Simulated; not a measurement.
The cell is Ga₄PN₃, ordered on the zincblende lattice (R3m) with 8 atoms a cell; cell and atoms were relaxed with r2SCAN. The symmetry is R3m (No. 160, trigonal); conventional cell a = 3.335 Å, c = 33.212 Å, 13.33 Å³ an atom. Around N lie 4 Ga at 1.94–2.02 Å; around N lie 4 Ga at 1.95–2.02 Å; around P lie 4 Ga at 2.21–2.34 Å; around Ga lie 4 N at 1.95–2.02 Å; around Ga lie 3 N at 2.02 Å and 1 P at 2.34 Å; around Ga lie 1 N at 1.94 Å and 3 P at 2.21 Å.

```yaml
crystal:
  lattice:
    - [1.66769, 0.96284, 11.07082]
    - [-1.66769, 0.96284, 11.07082]
    - [0.00000, -1.92568, 11.07082]
  atoms:
    - { symbol: N, position: [0.00657, 0.00657, 0.00657] }
    - { symbol: N, position: [0.74984, 0.74984, 0.74984] }
    - { symbol: N, position: [0.49330, 0.49330, 0.49330] }
    - { symbol: P, position: [0.24864, 0.24864, 0.24864] }
    - { symbol: Ga, position: [0.69110, 0.69110, 0.69110] }
    - { symbol: Ga, position: [0.43444, 0.43444, 0.43444] }
    - { symbol: Ga, position: [0.17806, 0.17806, 0.17806] }
    - { symbol: Ga, position: [0.94805, 0.94805, 0.94805] }
```

The questions ask for values computed with an electronic-structure code on this geometry. No magnetic order and no zero-point or thermal motion; the cell was built from a prototype and may be hypothetical.

(1) What gap does PBE give, and where are the band edges?

(2) What does PBE+SOC give for the gap (8×8×8 mesh)?

(3) How does the gap change from PBE to r2SCAN (8×8×8)?

## Answers

(1) With PBE the bands overlap by 0.46 eV (counted from 1, band 36 peaks at Γ and band 37 bottoms out at Γ–S₀ (0.20 of the way from Γ)): no gap.

(2) With PBE+SOC the bands overlap by 0.44 eV (counted from 1, band 72 peaks at Γ and band 73 bottoms out at Γ–S₀ (0.20 of the way from Γ)): no gap.

(3) With r2SCAN the bands overlap by 0.39 eV (counted from 1, band 36 peaks at Γ and band 37 bottoms out at Γ–S₀ (0.20 of the way from Γ)): no gap.

Only the levels marked +SOC include spin-orbit coupling.

Overlapping bands make a metal at that level, for which these meshes are coarse; small forces, stresses and energy differences are uncertain. A small overlap in a semilocal functional can be an artefact that a hybrid or GW lifts.

Where an edge lies off the special points, it is a point of the mesh or the k point where a search put PBE's edge or least direct gap, reused for the other functionals, whose own edges may lie a little apart; PBE's own value is read along its path and can be a few hundredths of an eV high.

Time and hardware: 5 timed runs behind this (inputs of 8 atoms) took 25 s to 2.3 min of wall time each (median 31 s), on 2 threads of AMD EPYC 7R13 (Zen 3), plus one NVIDIA H100 GPU for one of the runs. Of these: PBE band structure, 27 s on 2 threads; r2SCAN single point, 31 s on 2 threads; r2SCAN relaxation, 2.1 min on 2 threads; PBE relaxation, 2.3 min on 2 threads. Launch command of the longest: `dft run input.yaml --threads 2 --pin off --max-ram 29491MiB --backend cpu --events-out ev --progress --plain --runs-dir out`. The times give a sense of scale, and aren't a controlled comparison. The hosts were shared, and the program was a development build.
